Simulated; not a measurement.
# Si3N4: 14N nuclear quadrupole resonance

Cell: a structure deposited in the COD, its atoms then relaxed with PBE in this cell.

Space group P31c (No. 159); a = 7.7660, c = 5.6297 Å, γ = 120.00°.

| site | Wyckoff | site symmetry | x | y | z |
| --- | --- | --- | --- | --- | --- |
| Si1 | 6c | 1 | 0.0824 | 0.5118 | 0.6789 |
| Si7 | 6c | 1 | 0.2536 | 0.1677 | 0.4719 |
| N13 | 2a | 3.. | 0.0000 | 0.0000 | 0.4731 |
| N15 | 2b | 3.. | 0.3333 | 0.6667 | 0.6208 |
| N17 | 6c | 1 | 0.6559 | 0.6101 | 0.4519 |
| N23 | 6c | 1 | 0.3162 | 0.3187 | 0.7188 |

One atom of each set is listed.

All values are calculated (DFT, PBE, plane waves and PAW (field gradients read without the response of the frozen cores, which leaves them typically 4 to 6 % off), scalar-relativistic, 420 eV cutoff, Γ-centred 4×4×5 k-points, Fermi–Dirac smearing 0.02 eV), not measured.

14N: I = 1, Q = 20.44 mb (year-2017 value). Static lattice, zero field.

(1) At which frequencies do the 14N NQR lines lie?

Results:

(1) For I = 1 the lines are ν± = (3/4)|C_Q|(1 ± η/3) and ν₀ = |C_Q|η/2.

```
site  atoms  V_zz (10²¹ V/m²)  C_Q (MHz)     η  line frequencies (MHz)
 N13      2             -5.75      -2.84  0.00                    2.13
 N15      2             -3.99      -1.97  0.00                    1.48
 N17      6             -4.77      -2.36  0.13       0.148, 1.69, 1.84
 N23      6             -4.59      -2.27  0.11       0.129, 1.64, 1.77
```

An axis of threefold or higher order runs through N13 and N15, so V_zz lies along it and η is zero. At N17 and N23 V_zz stands upright on the plane through its three neighbours (within 4°) in each case.

The run took 67 s of wall time (67 s of CPU time) and 0.63 GiB at its peak, on 1 thread of Arm Neoverse V1 (aarch64; 8 cores open to the job, memory cap 2.5 GiB, no GPU), a shared host with a load of 0.5 a core.
